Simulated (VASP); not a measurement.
# Al: energy along a vibration (SMASS = -2)

Al, P4/nmm (no. 129), 2 atoms in the cell. PBE, energy along a line of displacements; PAW potentials Al (PBE set).

Mode: longitudinal mode at X; Step along the mode (Å): 0.01.

## Input

INCAR:
```
SYSTEM = Al
GGA      = PE             ! functional
PREC     = Accurate       ! precision mode
ENCUT    = 360            ! plane-wave cutoff, eV
EDIFF    = 1E-8           ! SCF threshold, eV
ALGO     = Normal         ! electronic algorithm
LREAL    = .FALSE.        ! projectors in reciprocal space
LASPH    = .TRUE.         ! aspherical terms in the spheres
ISMEAR   = 1              ! smearing method
SIGMA    = 0.1            ! smearing width, eV
ISYM     = 0            
LWAVE    = .FALSE.        ! write WAVECAR
LCHARG   = .FALSE.        ! write CHGCAR
IBRION   = 0              ! ionic algorithm
SMASS    = -2           
POTIM    = 1              ! step
NSW      = 9              ! ionic steps
NELMIN   = 4            
KPAR     = 2             
```

KPOINTS:
```
Automatic mesh
0
Gamma
  13 13 10
  0 0 0
```

POSCAR:
```
Al
1.0
    2.0248050000      2.0248050000      0.0000000000
   -2.0248050000      2.0248050000      0.0000000000
    0.0000000000      0.0000000000      4.0496100000
Al
2
Direct
    0.0000000000      0.0000000000     -0.0049387472
    0.5000000000      0.5000000000      0.5049387472

    0.0000000000   0.0000000000   0.0050000000
    0.0000000000   0.0000000000  -0.0050000000
```

Commands:
```
cat potpaw_PBE.64/Al/POTCAR > POTCAR
mpirun -np 2 vasp_std > vasp.out
```

## Result

- Harmonic frequency (THz, negative if unstable): 9.79
- Force constant (eV/Å²): 5.29
- Cubic term (eV/Å³): 0.0
- Quartic term (eV/Å⁴): -35

Energy along the mode:

| Displacement (Å) | Energy (meV) |
|---|---|
| -0.040 | 4.145 |
| -0.030 | 2.353 |
| -0.020 | 1.055 |
| -0.010 | 0.265 |
| 0.000 | 0.000 |
| 0.010 | 0.265 |
| 0.020 | 1.055 |
| 0.030 | 2.353 |
| 0.040 | 4.145 |

OSZICAR:
```
N       E                     dE             d eps       ncg     rms          rms(c)
DAV:   1    -0.240876396471E+01   -0.24088E+01   -0.17710E+03 12922   0.447E+02
DAV:   2    -0.748198732596E+01   -0.50732E+01   -0.48076E+01 16394   0.419E+01
DAV:   3    -0.752672699521E+01   -0.44740E-01   -0.42942E-01 16086   0.469E+00
DAV:   4    -0.752688778431E+01   -0.16079E-03   -0.16025E-03 18004   0.221E-01
DAV:   5    -0.752688792822E+01   -0.14390E-06   -0.14349E-06 16317   0.537E-03    0.184E+00
DAV:   6    -0.750027146737E+01    0.26616E-01   -0.56849E-03 15932   0.476E-01    0.108E+00
DAV:   7    -0.748144581608E+01    0.18826E-01   -0.11164E-02 13881   0.699E-01    0.182E-01
DAV:   8    -0.748131877744E+01    0.12704E-03   -0.56959E-04 16919   0.143E-01    0.664E-02
DAV:   9    -0.748130280714E+01    0.15970E-04   -0.30746E-05 15589   0.380E-02    0.234E-02
DAV:  10    -0.748130375966E+01   -0.95252E-06   -0.97012E-07 18648   0.818E-03    0.102E-03
DAV:  11    -0.748130347744E+01    0.28222E-06   -0.20690E-08 15169   0.110E-03    0.637E-04
DAV:  12    -0.748130329035E+01    0.18710E-06   -0.19801E-09 10696   0.298E-04    0.110E-04
[... left out ...]
      7 T=   541. E= -.74144842E+01 F= -.74843938E+01 E0= -.74844055E+01  EK= 0.69910E-01 SP= 0.00E+00 SK= 0.00E+00
      8 T=   541. E= -.74131860E+01 F= -.74830956E+01 E0= -.74830874E+01  EK= 0.69910E-01 SP= 0.00E+00 SK= 0.00E+00
[... last step whole ...]
       N       E                     dE             d eps       ncg     rms          rms(c)
DAV:   1    -0.748130330111E+01    0.17923E-02   -0.35845E-03  8470   0.245E-01    0.216E-04
DAV:   2    -0.748130330094E+01    0.16567E-09   -0.61515E-08 11515   0.103E-03    0.756E-05
DAV:   3    -0.748130330070E+01    0.24784E-09   -0.39653E-09  7819   0.332E-04    0.128E-05
DAV:   4    -0.748130330136E+01   -0.66942E-09   -0.25268E-10  7238   0.134E-04
      9 T=   541. E= -.74113937E+01 F= -.74813033E+01 E0= -.74812895E+01  EK= 0.69910E-01 SP= 0.00E+00 SK= 0.00E+00
```

Limits: NELMIN = 4 forces that many electronic steps, so a loose EDIFF looks better here than it is.

VASP 6.6.1 took 58 s on 2 cores (Intel Xeon 6975P-C (Granite Rapids)), a shared host.
